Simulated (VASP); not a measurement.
# A VASP 6.6.1 single-point calculation on CdTe

INCAR

```
ISIF = 2
IBRION = -1
PREC = Accurate
EDIFF = 1E-7
LASPH = .TRUE.
NBANDS = 16
LCHARG = .FALSE.
NELM = 120
NSW = 0
ENCUT = 520
SIGMA = 0.2
ISMEAR = 0
LWAVE = .FALSE.
LREAL = .FALSE.
GGA = PE
```

KPOINTS

```
KPOINTS created by Atomic Simulation Environment
0
Gamma
6 6 6
0 0 0
```

POSCAR

```
Cd Te
 1.0000000000000000
    -0.0403846286000000    3.2723700388000001    3.2723700388000001
     3.2723700388000001   -0.0403846286000000    3.2723700388000001
     3.2723700388000001    3.2723700388000001   -0.0403846286000000
 Cd  Te
   1   1
Cartesian
 -0.0078256816161634 -0.0078256816161634 -0.0078256816161634
  1.6339145438661644  1.6339145438661644  1.6339145438661644
```

The recommended PBE PAW datasets give the neutral cell 18 valence electrons.

Command

```
mpirun -np 1 vasp_std
```

OSZICAR

```
N       E                     dE             d eps       ncg     rms          rms(c)
DAV:   1     0.974777616615E+02    0.97478E+02   -0.82365E+03  1040   0.968E+02
DAV:   2    -0.149788316256E+01   -0.98976E+02   -0.94371E+02  1232   0.232E+02
DAV:   3    -0.500356863852E+01   -0.35057E+01   -0.35001E+01  1256   0.450E+01
DAV:   4    -0.503754472067E+01   -0.33976E-01   -0.33974E-01  1520   0.388E+00
DAV:   5    -0.503764540089E+01   -0.10068E-03   -0.10068E-03  1336   0.189E-01    0.508E+00
DAV:   6    -0.481650667371E+01    0.22114E+00   -0.37476E-01  1192   0.707E+00    0.424E+00
DAV:   7    -0.480111988228E+01    0.15387E-01   -0.10320E-01  1216   0.206E+00    0.166E+00
DAV:   8    -0.480209002072E+01   -0.97014E-03   -0.10127E-02  1152   0.112E+00    0.451E-01
DAV:   9    -0.480244240327E+01   -0.35238E-03   -0.96937E-04  1200   0.313E-01    0.994E-02
DAV:  10    -0.480250046524E+01   -0.58062E-04   -0.10964E-04  1312   0.101E-01    0.557E-02
DAV:  11    -0.480254291005E+01   -0.42445E-04   -0.83318E-05  1168   0.547E-02    0.380E-02
DAV:  12    -0.480254197083E+01    0.93922E-06   -0.32338E-06  1280   0.133E-02    0.221E-02
DAV:  13    -0.480254177740E+01    0.19343E-06   -0.71060E-07  1272   0.386E-03    0.124E-02
DAV:  14    -0.480254187423E+01   -0.96826E-07   -0.75689E-07  1200   0.481E-03
   1 F= -.48025419E+01 E0= -.48024557E+01  d E =-.172420E-03
```

Standard output (part)

```
POSCAR found type information on POSCAR CdTe
 POSCAR found :  2 types and       2 ions
 LDA part: xc-table for (Slater+PW92), standard interpolation
 POSCAR, INCAR and KPOINTS ok, starting setup
 WAVECAR not read
 entering main loop
```

From OUTCAR

```
k-points           NKPTS =     32   k-points in BZ     NKDIM =     32   number of bands    NBANDS=     16

   NELECT =      18.0000    total number of electrons

   dimension x,y,z NGX =    36 NGY =   36 NGZ =   36
   dimension x,y,z NGXF=    72 NGYF=   72 NGZF=   72

  energy-cutoff  :      520.00
  volume of cell :       71.38
      direct lattice vectors                 reciprocal lattice vectors
    -0.040384629  3.272370039  3.272370039    -0.149994678  0.151868907  0.151868907
     3.272370039 -0.040384629  3.272370039     0.151868907 -0.149994678  0.151868907
     3.272370039  3.272370039 -0.040384629     0.151868907  0.151868907 -0.149994678

 k-points in reciprocal lattice and weights: KPOINTS created by Atomic Simulation Env
   0.00000000  0.00000000  0.00000000       0.005
   0.16666667  0.00000000 -0.00000000       0.028
   0.33333333 -0.00000000 -0.00000000       0.028
   0.50000000 -0.00000000 -0.00000000       0.014
   0.16666667  0.16666667 -0.00000000       0.028
   0.33333333  0.16666667 -0.00000000       0.056
   0.50000000  0.16666667 -0.00000000       0.056
  -0.33333333  0.16666667  0.00000000       0.056
   ...

 E-fermi :   2.2796

 k-point     1 :       0.0000    0.0000    0.0000
  band No.  band energies     occupation
      1      -8.9813      2.00000
      2      -6.2094      2.00000
      3      -6.2094      2.00000
      4      -6.2069      2.00000
      5      -5.9824      2.00000
      6      -5.9824      2.00000
      7       1.9003      1.99269
      8       1.9003      1.99269
      9       1.9826      1.96427
     10       2.5536      0.05275
     11       6.5075      0.00000
     12       6.5075      0.00000
     13       6.6691      0.00000
     14       9.3290      0.00000
     15      11.2010      0.00000
     16      11.2010      0.00000

 k-point     2 :       0.1667    0.0000   -0.0000
  band No.  band energies     occupation
      1      -8.8932      2.00000
      2      -6.1931      2.00000
      3      -6.1918      2.00000
      4      -6.1309      2.00000
      5      -5.9837      2.00000
      6      -5.9829      2.00000
      7       0.2295      2.00000
      8       1.6979      1.99996
      9       1.7724      1.99967
     10       3.6794      0.00000
     11       6.6124      0.00000
     12       6.8355      0.00000
     13       6.9545      0.00000
     14      10.3007      0.00000
     15      10.3459      0.00000
     16      10.4497      0.00000

 k-point     3 :       0.3333   -0.0000   -0.0000
  band No.  band energies     occupation
      1      -8.7173      2.00000
      2      -6.1649      2.00000
      3      -6.1644      2.00000
      4      -5.9814      2.00000
      5      -5.9786      2.00000
      6      -5.8819      2.00000
      7      -1.4835      2.00000
      8       1.3554      2.00000
      9       1.4260      2.00000
     10       3.8276      0.00000
     11       7.1555      0.00000
     12       7.1946      0.00000
     13       8.0469      0.00000
     14      10.0202      0.00000
     15      10.6564      0.00000
     16      10.8693      0.00000

 ...

  Total        0.2994455      0.2994455      0.2994455      0.1009102      0.1009102      0.1009102
  in kB        6.7211795      6.7211795      6.7211795      2.2649719      2.2649719      2.2649719
  external PRESSURE =       6.7211795 kB  Pullay stress =       0.0000000 kB

 POSITION                                       TOTAL-FORCE (eV/Angst)
 -----------------------------------------------------------------------------------
      6.49653      6.49653      6.49653        -0.001234     -0.001234     -0.001234
      1.63391      1.63391      1.63391         0.001234      0.001234      0.001234
 -----------------------------------------------------------------------------------
    total drift:                                0.000443      0.000443      0.000443

  FREE ENERGIE OF THE ION-ELECTRON SYSTEM (eV)
  ---------------------------------------------------
  free  energy   TOTEN  =        -4.8025418742 eV

  energy  without entropy=       -4.8023694541  energy(sigma->0) =       -4.80245566
```

It converged. Results: gap between bands v and c on the k mesh 0.57 eV; least direct gap on the k mesh 0.57 eV; pressure 0.7 GPa. Band v is the last that the valence electrons fill when counted band by band, and c is the next.

On sound settings PBE gives a gap of 0.57 eV on its mesh and a pressure of 0.7 GPa for the intended cell.

The run took about 42 s on one core of a shared host (Intel Xeon Platinum 8488C) and held 0.22 GiB at most.
